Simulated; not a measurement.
Input and output of a relaxation of cell and atoms on SnS in the rocksalt structure (LDA). It starts from the PBE relaxation's end cell.

```yaml
crystal:
  lattice:
    - [0.0, 2.9215389164, 2.9215389164]
    - [2.9215389164, 0.0, 2.9215389164]
    - [2.9215389164, 2.9215389164, 0.0]
  atoms:
    - { symbol: Sn, position: [0.0, 0.0, 0.0] }
    - { symbol: S, position: [0.5, 0.5, 0.5] }
kpoints:
  mp_grid: { grid: [8, 8, 8] }
hamiltonian:
  xc: lda
scf:
  occupations: { method: fermi_dirac, width: 0.02 }
relax:
  f_tol: 0.005
  cell: {}
```

Some lines of the output have been replaced by numbered gaps.
```
Functional definition: SPW92
Crystal: 2 atoms, lattice volume = 49.873 Å³
Basis set: ecut = 420 eV, 941 PW (Γ)
Bands: 14, of which v1, the nominal top of the filled ones, is band 10 counted from 1 (9 counted from 0)
Symmetry: 48 space group operations
Space group: Fm-3m (ITA 225)
k-points: 29 of 512
preconditioner: auto → none  [insulator: Δε(μ)=0.624 eV  σ=0.020 eV  ℏωp=23.5 eV]
relax step 1: F+E_penalty+E_count = -6749.89845821 eV  P = -4.459 GPa  Ω = 49.873 Å³
--- Relaxed structure (4 steps of the walk, 4 accepted, 1 SCFs on fresh bases) ---
[1]
```

Task: Fill in the blanks. They hold the relaxed structure.

Result:
```
[1]
  F+E_penalty+E_count = -6749.95557643 eV
  cell:  # Å, volume = 46.0542 Å³
    - [0.000000, 2.844983, 2.844983]
    - [2.844983, 0.000000, 2.844983]
    - [2.844983, 2.844983, 0.000000]
  atoms:
    - { symbol: Sn, position: [0.000000, 0.000000, 0.000000] }
    - { symbol: S, position: [0.500000, 0.500000, 0.500000] }
```
The trailing digits, and the zero of the energies, depend on the potentials and thresholds.

Command: `dft run input.yaml --threads 2 --pin off --max-ram 2211MiB --backend cpu --events-out ev --progress --plain --runs-dir out`.

Task: It took 2.6 s on 2 threads of Arm Neoverse V2 (shared host), load about 0.3 per core. What peak of host memory did it reach?

Result: About 0.29 GiB.

Note: simulated data, non-magnetic, for a generated structure that need not be the stable one.

The runs are scalar-relativistic, without spin-orbit coupling.
